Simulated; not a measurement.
The system is MnSi.

```
CELL_PARAMETERS angstrom
0.00000 2.52722 2.52722
2.52722 0.00000 2.52722
2.52722 2.52722 0.00000
ATOMIC_POSITIONS crystal
Mn 0.00000 0.00000 0.00000
Si 0.25000 0.25000 0.25000
```

The cell was built by a generator and needn't be a form met in nature.

```yaml
Program: an electronic-structure code
Task: relaxation of cell and atoms
Functional: HF
Potentials_or_basis: built-in PAW
Cutoff: "420 eV (not typed: the program's choice for these potentials)"
k_mesh: 5 × 5 × 5
Occupations: fermi-dirac, width 0.05 eV
Spin: collinear spin, ferromagnetic start
Starting_moments: "[4.0, 0.0] μB"
```

At the start: volume 16.14 Å³/atom.

Task: Where does the relaxation end?

Result: It ends after 15 steps and the volume is 34.59 Å³/atom (+114.3 %); space group F-43m (No. 216, to 0.05 Å); moment 3.00 μB per cell.

Step by step:
```
step  energy change (eV)  largest force (eV/Å)  volume (Å³)
   1              0.0000                0.0000        32.28
   2             -1.6776                0.0000        37.24
   3             -2.8463                0.0000        42.68
   4             -3.5505                0.0000        48.62
   5             -3.8844                0.0000        55.09
   6             -3.9116                0.0000        58.13
   7             -3.9124                0.0000        57.88
   8             -4.1173                0.0000        57.88
   9             -4.1775                0.0000        61.06
  10             -4.3302                0.0000        65.81
  11             -4.3298                0.0000        71.33
  12             -4.3353                0.0000        69.86
  13             -4.3647                0.0000        69.86
  14             -4.3669                0.0000        69.18
  15             -4.3657                0.0000        69.18
```

Final structure:
```
CELL_PARAMETERS angstrom
0.00000 3.25830 3.25830
3.25830 0.00000 3.25830
3.25830 3.25830 0.00000
ATOMIC_POSITIONS crystal
Mn 0.00000 0.00000 0.00000
Si 0.25000 0.25000 0.25000
```

Caveat: the k mesh is coarse (spacing up to 0.43 Å⁻¹), so the values aren't converged, least of all with exact exchange; the magnetic or orbital state may not be the lowest; the volume moved by over 15 %; the plane-wave basis is chosen anew once the cell has moved, so the energies of steps on either side of that aren't comparable; the pressure holds a Pulay correction of +0.4 GPa for the finite cutoff; the PAW data sets come from PBE, with cores solved anew for the run's functional, which leaves a small shift of forces and pressure.

The HF cell relaxation behind this (2 atoms in its input) needed 5.2 min of wall time on one NVIDIA H100 GPU, with 2 threads of AMD EPYC 7R13 (Zen 3). The host was shared, and the program was a development build.
